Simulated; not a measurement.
# In3Rh: a trial structure relaxed

Aim: relax In3Rh from this start, structure listed in a database for this formula (P4_2/mnm, No. 136), and see where it ends.

Program: an electronic-structure code. Level of theory: DFT PBE, scalar-relativistic, plane waves, PAW. These are calculated values, not measurements.

## Step 1: The system as given

Symmetry: P4_2/mnm, No. 136, tetragonal system. Conventional cell: a = 7.036 Å, b = 7.036 Å, c = 7.197 Å, α = 90.00°, β = 90.00°, γ = 90.00°. In (site symmetry 2/m) has 2 Rh at 2.66 Å as nearest neighbours. In (site symmetry m) has 3 Rh at 2.67 to 2.78 Å and 1 In at 3.01 Å as nearest neighbours. Rh (site symmetry m2m) has 8 In at 2.66 to 2.78 Å as nearest neighbours.

Structure file:

```xyz
16
Lattice="7.0364 0.0000 0.0000 0.0000 7.0364 0.0000 0.0000 0.0000 7.1966" Properties=species:S:1:pos:R:3 pbc="T T T"
In    0.0000    3.5182    0.0000
In    0.0000    3.5182    3.5983
In    3.5182    0.0000    3.5983
In    3.5182    0.0000    0.0000
In    1.0645    1.0645    1.8517
In    2.4537    4.5826    5.4500
In    4.5826    2.4537    5.4500
In    4.5826    2.4537    1.7466
In    2.4537    4.5826    1.7466
In    5.9719    5.9719    1.8517
In    1.0645    1.0645    5.3449
In    5.9719    5.9719    5.3449
Rh    2.4212    2.4212    0.0000
Rh    1.0970    5.9394    3.5983
Rh    5.9394    1.0970    3.5983
Rh    4.6152    4.6152    0.0000
```

(A quick probe on a coarse mesh, which set the mesh and smearing, is not shown.)

## Step 3: The relaxation

input.yaml

```yaml
crystal:
  lattice:
    - [7.03638286, 0.0, 0.0]
    - [0.0, 7.03638286, 0.0]
    - [0.0, 0.0, 7.19664144]
  atoms:
    - { symbol: In, position: [0.0, 0.5, 0.0] }
    - { symbol: In, position: [0.0, 0.5, 0.5] }
    - { symbol: In, position: [0.5, 0.0, 0.5] }
    - { symbol: In, position: [0.5, 0.0, 0.0] }
    - { symbol: In, position: [0.15127916, 0.15127916, 0.25730194] }
    - { symbol: In, position: [0.34872084, 0.65127916, 0.75730194] }
    - { symbol: In, position: [0.65127916, 0.34872084, 0.75730194] }
    - { symbol: In, position: [0.65127916, 0.34872084, 0.24269806] }
    - { symbol: In, position: [0.34872084, 0.65127916, 0.24269806] }
    - { symbol: In, position: [0.84872084, 0.84872084, 0.25730194] }
    - { symbol: In, position: [0.15127916, 0.15127916, 0.74269806] }
    - { symbol: In, position: [0.84872084, 0.84872084, 0.74269806] }
    - { symbol: Rh, position: [0.34409591, 0.34409591, 0.0] }
    - { symbol: Rh, position: [0.15590409, 0.84409591, 0.5] }
    - { symbol: Rh, position: [0.84409591, 0.15590409, 0.5] }
    - { symbol: Rh, position: [0.65590409, 0.65590409, 0.0] }
basis:
  ecutwfc: 420
kpoints:
  mp_grid: { grid: [6, 6, 6] }
hamiltonian:
  xc: pbe
scf:
  occupations: { method: gaussian, width: 0.1 }
output:
  forces: true
  stress: true
  eigenvalues: true
relax:
  adjacent_minimum: "off"
  f_tol: 0.01
  max_steps: 80
  cell: { stress_tol: 0.05 }
```

On the command line:

```bash
$ dft run input.yaml --threads 1 --pin off --max-ram 2560MiB --backend cpu --events-out ev --progress --plain --runs-dir out
```

Before running it: what results should come out?

The runs gave:

Formation energies count from the elements, computed with the same settings in runs not shown here.

| quantity | value |
| --- | --- |
| cell | a = 7.094 Å, b = 7.094 Å, c = 7.272 Å, α = 90.00°, β = 90.00°, γ = 90.00° |
| space group | P4_2/mnm (No. 136) |
| volume | 22.87 Å³/atom |
| gap on the mesh | none (metal) |
| formation energy from the elements | -0.296 eV/atom |

**Reading.** The space group stayed P4_2/mnm, and from the first guess the volume went from 22.27 to 22.87 Å³/atom. With -0.30 eV/atom it lies under the elements, which doesn't yet make it stable against other compounds of them.

Wall time of the runs with 16 atoms in the input: PBE single point, 42 s; PBE cell relaxation, 12 min. They ran on one thread of Intel Xeon Platinum 8488C (Sapphire Rapids). This isn't a like-for-like benchmark. The hosts were shared with other jobs. The program was a development build.
